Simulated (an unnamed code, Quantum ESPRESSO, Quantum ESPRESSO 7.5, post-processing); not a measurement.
**black phosphorene, 1 layer in a field-effect set-up**

Aim: where the induced charge goes and how the bands change when black phosphorene, 1 layer is doped by a gate.

Method: plane-wave DFT, PBE, GBRV ultrasoft pseudopotentials (geometry by the unnamed code with PAW datasets; geometry under PBE), in Quantum ESPRESSO 7.5.

Most raw output is cut from this account.

### 1. Starting point

The cell holds 4 atoms: 4 P. Its edges and angles: a = 4.620 Å, b = 3.300 Å, c = 24.240 Å, α = 90.0°, β = 90.0°, γ = 90.0°. It derives from P. Vacuum lies along c.

### 2. Relaxation with the unnamed code

The geometry comes first, from a plane-wave PAW code, so that the later runs on this slab share one structure.

input.yaml reads:

```yaml
crystal:
  lattice:
    - [4.62, 0.0, 0.0]
    - [0.0, 3.3, 0.0]
    - [0.0, 0.0, 24.24]
  atoms:
    - { symbol: P, position: [0.09, 0.0, 0.4537953795] }
    - { symbol: P, position: [0.41, 0.5, 0.4579207921] }
    - { symbol: P, position: [0.91, 0.0, 0.5462046205] }
    - { symbol: P, position: [0.59, 0.5, 0.5420792079] }
kpoints:
  mp_grid: { grid: [8, 8, 1] }
hamiltonian:
  xc: pbe
scf:
  occupations: { method: fermi_dirac, width: 0.05 }
  convergence: { dr2_threshold: 1.0e-08 }
efield:
  axis: 3
  dipole_correction: true
  ramp_position: 0.97
  ramp_width: 0.04
relax:
  f_tol: 0.01
  cell: { fix: [c, alpha, beta] }
output:
  write_potential: true
  write_density: true
  volumetric_format: npy
```

The run is started by

```sh
dft run input.yaml --threads 4 --pin off --max-ram 8192MiB --backend cpu --events-out ev --progress --plain --runs-dir out
```

Run time: 12 s. Hardware: 4 threads of Arm Neoverse V2, shared host; peak memory 0.59 GiB.

The steps of the relaxation:

| step | energy less that of the first step (eV) | largest force component (eV/Å) | pressure (GPa) | volume (Å³) |
| --- | --- | --- | --- | --- |
| 1 | 0.0000 | 1.0166 | -0.06 | 369.56 |
| 2 | -0.0120 | 0.5655 | -0.03 | 371.49 |
| 3 | -0.0979 | 0.1350 | 0.00 | 370.30 |
| 4 | -0.1018 | 0.0058 | 0.00 | 370.50 |
| 5* | -0.1018 | 0.0058 | 0.00 | 370.50 |

Relaxation steps marked * repeat the geometry before them on a plane-wave basis chosen anew for their cell, so energy and pressure can jump there.

Forces are held to the 2 operations that the run works with; a distortion that breaks them can't arise in this run.

| cell as run | before | after | change |
| --- | --- | --- | --- |
| a (Å) | 4.620 | 4.628 | +0.2 % |
| b (Å) | 3.300 | 3.302 | +0.1 % |

The atoms that moved most (Å, along periodic axes as changes of fractional coordinates times the final cell, across vacuum about the mean position):

| atom | dx | dy | dz | length |
| --- | --- | --- | --- | --- |
| P1 | -0.005 | 0.000 | 0.067 | 0.067 |
| P3 | 0.005 | 0.000 | -0.067 | 0.067 |
| P2 | 0.004 | 0.000 | -0.033 | 0.034 |
| P4 | -0.004 | 0.000 | 0.033 | 0.034 |

Final coordinates:

```xyz
4
Lattice="4.6284 0.0000 0.0000 0.0000 3.3024 0.0000 0.0000 0.0000 24.2400" Properties=species:S:1:pos:R:3
P     0.4119    0.0000   11.0667
P     1.9019    1.6512   11.0666
P     4.2165    0.0000   13.1733
P     2.7266    1.6512   13.1734
```

Read from the output:

| Quantity | Value |
| --- | --- |
| free energy | -3022.6545 eV |
| Fermi energy | -2.094 eV |
| gap by band count | 0.9005 eV |
| symmetry operations | 2 |
| dipole along the normal | -7.75e-6 e·Å |
| vacuum level at the upper face over a Fermi level inside the gap | 4.587 eV |
| vacuum level at the lower face over a Fermi level inside the gap | 4.587 eV |

### 3. Self-consistent run: neutral sheet, no gate

The neutral sheet is the reference for densities and bands.

Level of this step: plane-wave DFT, PBE, GBRV ultrasoft pseudopotentials (Quantum ESPRESSO 7.5).

g0.in reads:

```
&control
  prefix = 'g0'
  outdir = './out'
  pseudo_dir = './pseudo'
  calculation = 'scf'
  tprnfor = .true.
  tefield = .true.
  dipfield = .true.
/
&system
  ibrav = 0
  nat = 4
  ntyp = 1
  ecutwfc = 40
  ecutrho = 200
  occupations = 'smearing'
  smearing = 'fd'
  degauss = 0.004
  edir = 3
  emaxpos = 0.227274
  eopreg = 0.01
  eamp = 0.0
  nbnd = 16
/
&electrons
  conv_thr = 1e-07
  mixing_beta = 0.4
  electron_maxstep = 120
  mixing_mode = 'local-TF'
/
ATOMIC_SPECIES
  P   30.9738  p_pbe_v1.5.uspp.F.UPF
CELL_PARAMETERS angstrom
  4.62842268866771 -0.00000000000000 0.00000000000000
  -0.00000000000000 3.30236191789159 -0.00000000000000
  0.00000000000000 -0.00000000000000 24.24000000000000
ATOMIC_POSITIONS crystal
  P   0.088994109472 0.000000000000 0.456545682663
  P   0.410906952518 0.500000000000 0.456544228950
  P   0.911005866329 -0.000000000000 0.543454317153
  P   0.589093071681 0.500000000000 0.543455771233
K_POINTS automatic
  8 12 1 0 0 0
```

The run is started by

```sh
OMP_NUM_THREADS=1 mpirun -n 4 pw.x -nk 4 -in g0.in > g0.out
```

This step gave:

```
free energy                          : -844.4426 eV
Fermi energy                         : -2.097 eV
dipole along the normal              : 1.25e-4 e·Å
valence top, on the run's zero       : -2.567 eV
conduction bottom, on the run's zero : -1.660 eV
gap by band count                    : 0.9062 eV
```

The run needed 15 iterations to bring the estimated error under 1e-07 Ry.

### 4. Valence density

The density shows how far the electrons spill into the vacuum.

g0.rho.in reads:

```
&inputpp
  prefix = 'g0'
  outdir = './out'
  filplot = 'g0.rho.dat'
  plot_num = 0
/
```

The run is started by

```sh
OMP_NUM_THREADS=1 mpirun -n 4 pp.x -in g0.rho.in > g0.rho.out
```

Hardware: 4 MPI ranks.

This step gave:

| Property | Result |
| --- | --- |
| electrons by integration | 20.00 e |

Mean over planes. Valence density, planar mean against z:

| z (Å) | valence density, planar mean (e/Å³) |
| --- | --- |
| 7 | 1.6e-5 |
| 8 | 3.0e-4 |
| 9 | 0.00605 |
| 10 | 0.112 |
| 11 | 0.367 |
| 12 | 0.251 |
| 13 | 0.345 |
| 14 | 0.198 |
| 15 | 0.0126 |
| 16 | 6.2e-4 |
| 17 | 3.2e-5 |

Valence density in the ca plane at fractional y = 0.000, with atoms of P within 0.2 Å of it. It is the smooth field of the valence electrons, not physical close to the nuclei.

Ten steps, logarithmic in the rise over the least value, from '0' (0.0 e/Å³) to '9' (1.1 e/Å³), each cell a mean:
```
00000000000000000001357898889899885310000000
00000000000000000001235677778888875310000000
00000000000000000000123455567888864210000000
00000000000000000000112333456777653210000000
00000000000000000000112333345666542100000000
00000000000000000000123444444454432100000000
00000000000000000000123555544343321100000000
00000000000000000001134677654333321000000000
00000000000000000001246788865444321100000000
00000000000000000001357888886666543100000000
00000000000000000001358899888888764210000000
00000000000000000001358988999988975310000000
```
Columns run along c (16.0 Å, from fractional 0.09 to 0.75 of the cell), rows up along a (4.6 Å). Atoms in or near the plane, at fractional coordinates: P at (0.46, 0.09), P at (0.54, 0.91).

### 5. Electrostatic potential

The neutral sheet's potential is written as the reference.

g0.pot.in reads:

```
&inputpp
  prefix = 'g0'
  outdir = './out'
  filplot = 'g0.pot.dat'
  plot_num = 11
/
```

The run is started by

```sh
OMP_NUM_THREADS=1 mpirun -n 4 pp.x -in g0.pot.in > g0.pot.out
```

### 6. Band structure: neutral sheet, no gate

The density is frozen and the levels are solved along a path.

g0.bands.in is the input of step 3 with these lines changed:

```diff
@@ -1,7 +1,6 @@
 &control
-  prefix = 'g0'
+  prefix = 'g0.bands'
   outdir = './out'
   pseudo_dir = './pseudo'
-  calculation = 'scf'
-  tprnfor = .true.
+  calculation = 'bands'
   tefield = .true.
@@ -41,3 +40,8 @@
   P   0.589093071681 0.500000000000 0.543455771233
-K_POINTS automatic
-  8 12 1 0 0 0
+K_POINTS crystal_b
+5
+  0.0000000000 0.0000000000 0.0000000000 14
+  0.5000000000 0.0000000000 0.0000000000 14
+  0.5000000000 0.5000000000 0.0000000000 14
+  0.0000000000 0.5000000000 0.0000000000 14
+  0.0000000000 0.0000000000 0.0000000000 1
```

The run is started by

```sh
cp -r out/g0.save out/g0.bands.save
cp out/g0.xml out/g0.bands.xml
OMP_NUM_THREADS=1 mpirun -n 4 pw.x -nk 4 -in g0.bands.in > g0.bands.out
```

Numbers from this step:

* valence top, on the run's zero: -2.565 eV
* conduction bottom, on the run's zero: -1.659 eV
* gap by band count: 0.9056 eV

Band numbers count within the set of bands kept for display. The electronic bands at the labelled points (eV, zero at the highest filled level of the SCF mesh; v1 is the highest filled band, c1 the lowest empty one):

| point | v4 | v3 | v2 | v1 | c1 | c2 | c3 | c4 |
| --- | --- | --- | --- | --- | --- | --- | --- | --- |
| Γ | -3.31 | -1.74 | -1.64 | 0.00 | 0.91 | 1.64 | 2.66 | 3.30 |
| halfway | -3.08 | -1.95 | -1.37 | -0.72 | 1.85 | 2.11 | 2.16 | 3.22 |
| X | -2.52 | -2.52 | -1.27 | -1.27 | 2.09 | 2.09 | 3.63 | 3.63 |
| halfway | -2.74 | -2.74 | -1.47 | -1.46 | 2.71 | 2.72 | 3.64 | 3.64 |
| S | -4.54 | -4.54 | -1.10 | -1.10 | 2.38 | 2.38 | 3.81 | 3.81 |
| halfway | -3.64 | -3.63 | -1.29 | -1.29 | 1.66 | 1.66 | 3.08 | 3.08 |
| Y | -2.69 | -2.69 | -1.93 | -1.93 | 1.23 | 1.23 | 2.18 | 2.18 |
| halfway | -3.84 | -3.10 | -1.59 | -0.41 | 1.28 | 1.56 | 3.38 | 3.50 |
| Γ | -3.31 | -1.74 | -1.64 | 0.00 | 0.91 | 1.64 | 2.66 | 3.30 |

Along this path the valence top lies at Γ and the conduction bottom at Γ.

### 7. Self-consistent run: charge -0.0305 e against a gate

gate = .true. adds a charged plate at zgate that balances tot_charge; a barrier (block_1 to block_2, block_height) keeps the electrons off it, and dipfield leaves the far side free of field. Negative tot_charge adds electrons. The total energies that the log prints beside a gate are not used here.

g1.in is the input of step 3 with these lines changed:

```diff
@@ -1,3 +1,3 @@
 &control
-  prefix = 'g0'
+  prefix = 'g1'
   outdir = './out'
@@ -8,2 +8,3 @@
   dipfield = .true.
+  gate = .true.
 /
@@ -22,2 +23,8 @@
   eamp = 0.0
+  zgate = 0.239274
+  block = .true.
+  block_1 = 0.156766
+  block_2 = 0.321782
+  block_height = 2.0
+  tot_charge = -0.0305
   nbnd = 16
@@ -29,2 +36,3 @@
   mixing_mode = 'local-TF'
+  startingpot = 'file'
 /
```

The run is started by

```sh
cp -r out/g0.save out/g1.save
OMP_NUM_THREADS=1 mpirun -n 4 pw.x -nk 4 -in g1.in > g1.out
```

This step gave:

| Property | Result |
| --- | --- |
| Fermi energy | -1.512 eV |

The run needed 11 iterations to bring the estimated error under 1e-07 Ry.

### 8. Density by pp.x

g1.rho.in reads:

```
&inputpp
  prefix = 'g1'
  outdir = './out'
  filplot = 'g1.rho.dat'
  plot_num = 0
/
```

The run is started by

```sh
OMP_NUM_THREADS=1 mpirun -n 4 pp.x -in g1.rho.in > g1.rho.out
```

Read from the output:

| Item | Value |
| --- | --- |
| electrons by integration | 20.03 e |

The density integrates to 20.031 electrons, as the 20.03 of the input ask.

### 9. Electrostatic potential

The potential should show the barrier, the kink at the plate, the step of the dipole correction and a flat far side.

g1.pot.in reads:

```
&inputpp
  prefix = 'g1'
  outdir = './out'
  filplot = 'g1.pot.dat'
  plot_num = 11
/
```

The run is started by

```sh
OMP_NUM_THREADS=1 mpirun -n 4 pp.x -in g1.pot.in > g1.pot.out
```

Electrostatic potential energy of an electron, with the sawtooth; zero at the Fermi level. Table of potential energy, planar mean by z:

z (Å), potential energy, planar mean (eV) and a bar from the least value:
```
      0.0        4.1 #############
      0.5        4.1 #############
      1.0        4.1 #############
      1.5        4.1 #############
      2.0        4.1 #############
      2.5        4.1 #############
      3.0        4.1 #############
      3.5        4.1 #############
      4.0       26.6 ###########################
      4.5       31.4 ##############################
      5.0       31.4 ##############################
      5.5       31.4 ##############################
      6.0       29.9 #############################
      6.5       30.1 #############################
      7.0       30.3 #############################
      7.5       30.4 #############################
      8.0        3.4 #############
      8.5        3.6 #############
      9.0        3.7 #############
      9.5        3.4 #############
     10.0        1.6 ############
     10.5       -6.0 #######
     11.0      -17.0 
     11.5      -10.3 ####
     12.0       -1.5 ##########
     12.5       -4.6 ########
     13.0      -16.0 #
     13.5      -12.4 ###
     14.0       -0.8 ##########
     14.5        3.0 ############
     15.0        3.9 #############
     15.5        4.1 #############
     16.0        4.1 #############
     16.5        4.1 #############
     17.0        4.1 #############
     17.5        4.1 #############
     18.0        4.1 #############
     18.5        4.1 #############
     19.0        4.1 #############
     19.5        4.1 #############
     20.0        4.1 #############
     20.5        4.1 #############
     21.0        4.1 #############
     21.5        4.1 #############
     22.0        4.1 #############
     22.5        4.1 #############
     23.0        4.1 #############
     23.5        4.1 #############
     24.0        4.1 #############
```

### 10. Induced charge

The planar mean oscillates, so the rows of the table below give means over windows of 1 Å about each position, cut where the curve ends. Its maxima inside the range that stand out by 2 % of the span (Å: e/Å³): 10.0: 0.00159, 11.6: 3.4e-4, 13.0: 2.4e-4, 14.8: 4.8e-5. Its minima: 7.7: -5.6e-5, 10.9: -1.3e-4, 12.2: -2.7e-4, 13.8: -1.3e-4.

Table of planar mean by z; means over each step:

z (Å), planar mean (e/Å³) and a bar from the least value:
```
        5    0.00000 #
        6    0.00000 #
        7   -0.00002 #
        8   -0.00001 #
        9    0.00048 ############
       10    0.00133 ##############################
       11    0.00014 ####
       12   -0.00002 #
       13    0.00010 ###
       14   -0.00006 
       15    0.00004 ##
       16    0.00002 ##
       17    0.00000 #
       18    0.00000 #
       19    0.00000 #
```

Running integral, electrons below z against z:

| z (Å) | running integral, electrons below z (e/Å²) |
| --- | --- |
| 5.5 | -8.6e-8 |
| 6.0 | -3.5e-7 |
| 6.5 | -1.4e-6 |
| 7.0 | -6.0e-6 |
| 7.5 | -2.2e-5 |
| 8.0 | -4.6e-5 |
| 8.5 | -2.9e-5 |
| 9.0 | 1.1e-4 |
| 9.5 | 5.0e-4 |
| 10.0 | 0.00122 |
| 10.5 | 0.00182 |
| 11.0 | 0.00185 |
| 11.5 | 0.00193 |
| 12.0 | 0.00199 |
| 12.5 | 0.00189 |
| 13.0 | 0.00195 |
| 13.5 | 0.00199 |
| 14.0 | 0.00194 |
| 14.5 | 0.00194 |
| 15.0 | 0.00196 |
| 15.5 | 0.00198 |
| 16.0 | 0.00199 |
| 16.5 | 0.00199 |
| 17.0 | 0.00199 |
| 17.5 | 0.00199 |
| 18.0 | 0.00200 |
| 18.5 | 0.00200 |
| 19.0 | 0.00200 |
| 19.5 | 0.00200 |
| 20.0 | 0.00200 |
| 20.5 | 0.00200 |
| 21.0 | 0.00200 |
| 21.5 | 0.00200 |
| 22.0 | 0.00200 |
| 22.5 | 0.00200 |
| 23.0 | 0.00200 |
| 23.5 | 0.00200 |
| 24.0 | 0.00200 |

### 11. Ground state: charge -0.0915 e against a gate

g2.in is the input of step 7 with these lines changed:

```diff
@@ -1,3 +1,3 @@
 &control
-  prefix = 'g1'
+  prefix = 'g2'
   outdir = './out'
@@ -28,3 +28,3 @@
   block_height = 2.0
-  tot_charge = -0.0305
+  tot_charge = -0.0915
   nbnd = 16
```

The run is started by

```sh
cp -r out/g1.save out/g2.save
OMP_NUM_THREADS=1 mpirun -n 4 pw.x -nk 4 -in g2.in > g2.out
```

Numbers from this step:

```
Fermi energy : -1.160 eV
```

### 12. Valence density

g2.rho.in reads:

```
&inputpp
  prefix = 'g2'
  outdir = './out'
  filplot = 'g2.rho.dat'
  plot_num = 0
/
```

The run is started by

```sh
OMP_NUM_THREADS=1 mpirun -n 4 pp.x -in g2.rho.in > g2.rho.out
```

Read from the output:

* electrons by integration: 20.09 e

### 13. Electrostatic potential

The vacuum level is read from the electrostatic potential (plot_num = 11), averaged over planes.

g2.pot.in reads:

```
&inputpp
  prefix = 'g2'
  outdir = './out'
  filplot = 'g2.pot.dat'
  plot_num = 11
/
```

The run is started by

```sh
OMP_NUM_THREADS=1 mpirun -n 4 pp.x -in g2.pot.in > g2.pot.out
```

### 14. Band structure: charge -0.0915 e against a gate

g2.bands.in is the input of step 6 with these lines changed:

```diff
@@ -1,3 +1,3 @@
 &control
-  prefix = 'g0.bands'
+  prefix = 'g2.bands'
   outdir = './out'
@@ -7,2 +7,3 @@
   dipfield = .true.
+  gate = .true.
 /
@@ -21,2 +22,8 @@
   eamp = 0.0
+  zgate = 0.239274
+  block = .true.
+  block_1 = 0.156766
+  block_2 = 0.321782
+  block_height = 2.0
+  tot_charge = -0.0915
   nbnd = 16
```

The run is started by

```sh
cp -r out/g2.save out/g2.bands.save
cp out/g2.xml out/g2.bands.xml
OMP_NUM_THREADS=1 mpirun -n 4 pw.x -nk 4 -in g2.bands.in > g2.bands.out
```

Numbers from this step:

- valence top, on the run's zero: -2.255 eV
- conduction bottom, on the run's zero: -1.387 eV
- gap by band count: 0.8686 eV

Band numbers count within the set of bands kept for display. Electronic bands along the path, in eV, zero at the Fermi level; # counts the bands kept:

| point | #4 | #5 | #6 | #7 | #8 | #9 | #10 | #11 |
| --- | --- | --- | --- | --- | --- | --- | --- | --- |
| Γ | -4.36 | -2.79 | -2.75 | -1.10 | -0.23 | 0.58 | 1.61 | 2.25 |
| halfway | -4.13 | -3.00 | -2.48 | -1.81 | 0.77 | 1.04 | 1.06 | 2.17 |
| X | -3.60 | -3.54 | -2.37 | -2.30 | 1.00 | 1.05 | 2.47 | 2.50 |
| halfway | -3.85 | -3.81 | -2.60 | -2.50 | 1.61 | 1.66 | 2.52 | 2.52 |
| S | -5.62 | -5.61 | -2.20 | -2.20 | 1.27 | 1.27 | 2.75 | 2.75 |
| halfway | -4.71 | -4.71 | -2.39 | -2.39 | 0.58 | 0.58 | 1.98 | 1.98 |
| Y | -3.76 | -3.76 | -3.02 | -3.02 | 0.15 | 0.15 | 1.09 | 1.10 |
| halfway | -4.92 | -4.16 | -2.68 | -1.51 | 0.21 | 0.43 | 2.30 | 2.43 |
| Γ | -4.36 | -2.79 | -2.75 | -1.10 | -0.23 | 0.58 | 1.61 | 2.25 |

An edge by band count lies at the Fermi level or within reach of the smearing, so that band is partly filled.

Along this path the valence top lies at Γ and the conduction bottom at Γ.

### 15. Induced charge

The planar mean oscillates, so the rows of the table below give means over windows of 0.5 Å about each position, cut where the curve ends. Its maxima inside the range that stand out by 2 % of the span (Å: e/Å³): 9.99: 0.00438, 11.56: 9.2e-4, 13.02: 7.0e-4. Its minima: 10.89: -3.4e-4, 12.23: -7.2e-4, 13.80: -3.3e-4.

Planar mean against z; means over each step:

| z (Å) | planar mean (e/Å³) |
| --- | --- |
| 5.5 | -2.3e-7 |
| 6.0 | -9.3e-7 |
| 6.5 | -3.8e-6 |
| 7.0 | -1.5e-5 |
| 7.5 | -2.9e-5 |
| 8.0 | 1.0e-4 |
| 8.5 | 5.4e-4 |
| 9.0 | 0.00153 |
| 9.5 | 0.00318 |
| 10.0 | 0.00416 |
| 10.5 | 0.00181 |
| 11.0 | -6.3e-5 |
| 11.5 | 7.3e-4 |
| 12.0 | -2.2e-4 |
| 12.5 | -3.4e-4 |
| 13.0 | 5.6e-4 |
| 13.5 | 4.6e-5 |
| 14.0 | -2.5e-4 |
| 14.5 | 1.4e-5 |
| 15.0 | 9.1e-5 |
| 15.5 | 6.6e-5 |
| 16.0 | 3.5e-5 |
| 16.5 | 1.6e-5 |
| 17.0 | 6.6e-6 |
| 17.5 | 2.6e-6 |
| 18.0 | 9.6e-7 |
| 18.5 | 3.5e-7 |

The running integral, electrons below z by z:

| z (Å) | running integral, electrons below z (e/Å²) |
| --- | --- |
| 6.0 | -3.5e-7 |
| 6.5 | -1.4e-6 |
| 7.0 | -5.8e-6 |
| 7.5 | -1.9e-5 |
| 8.0 | -1.0e-5 |
| 8.5 | 1.5e-4 |
| 9.0 | 6.8e-4 |
| 9.5 | 0.00192 |
| 10.0 | 0.00396 |
| 10.5 | 0.00551 |
| 11.0 | 0.00557 |
| 11.5 | 0.00582 |
| 12.0 | 0.00598 |
| 12.5 | 0.00568 |
| 13.0 | 0.00586 |
| 13.5 | 0.00604 |
| 14.0 | 0.00590 |
| 14.5 | 0.00586 |
| 15.0 | 0.00591 |
| 15.5 | 0.00594 |
| 16.0 | 0.00597 |
| 16.5 | 0.00598 |
| 17.0 | 0.00598 |
| 17.5 | 0.00599 |
| 18.0 | 0.00599 |
| 18.5 | 0.00599 |
| 19.0 | 0.00599 |
| 19.5 | 0.00599 |
| 20.0 | 0.00599 |
| 20.5 | 0.00599 |
| 21.0 | 0.00599 |
| 21.5 | 0.00599 |
| 22.0 | 0.00599 |
| 22.5 | 0.00599 |
| 23.0 | 0.00599 |
| 23.5 | 0.00599 |
| 24.0 | 0.00599 |

### 16. Ground state: charge -0.183 e against a gate

g3.in is the input of step 11 with these lines changed:

```diff
@@ -1,3 +1,3 @@
 &control
-  prefix = 'g2'
+  prefix = 'g3'
   outdir = './out'
@@ -28,3 +28,3 @@
   block_height = 2.0
-  tot_charge = -0.0915
+  tot_charge = -0.183
   nbnd = 16
```

The run is started by

```sh
cp -r out/g2.save out/g3.save
OMP_NUM_THREADS=1 mpirun -n 4 pw.x -nk 4 -in g3.in > g3.out
```

Numbers from this step:

* Fermi energy: -0.7634 eV

### 17. Valence density

g3.rho.in reads:

```
&inputpp
  prefix = 'g3'
  outdir = './out'
  filplot = 'g3.rho.dat'
  plot_num = 0
/
```

The run is started by

```sh
OMP_NUM_THREADS=1 mpirun -n 4 pp.x -in g3.rho.in > g3.rho.out
```

Hardware: 4 MPI ranks.

Numbers from this step:

- electrons by integration: 20.18 e

(Part 1 of 2 ends here.)

[Logs are printed without paths, hosts, clocks, repeated set-up lines and the standing remarks that a program may print on its own settings, such as how far it seeks lower states.]

[Hosts, paths, dates, database ids (printed as entryN), source tags and the programs' standing remarks are cut or masked in the printed files.]

[Maps of the electrostatic potential energy from the unnamed code leave out the sawtooth potential of an applied field or a dipole correction, so their vacuum need not be flat; planar profiles and work functions include it.]
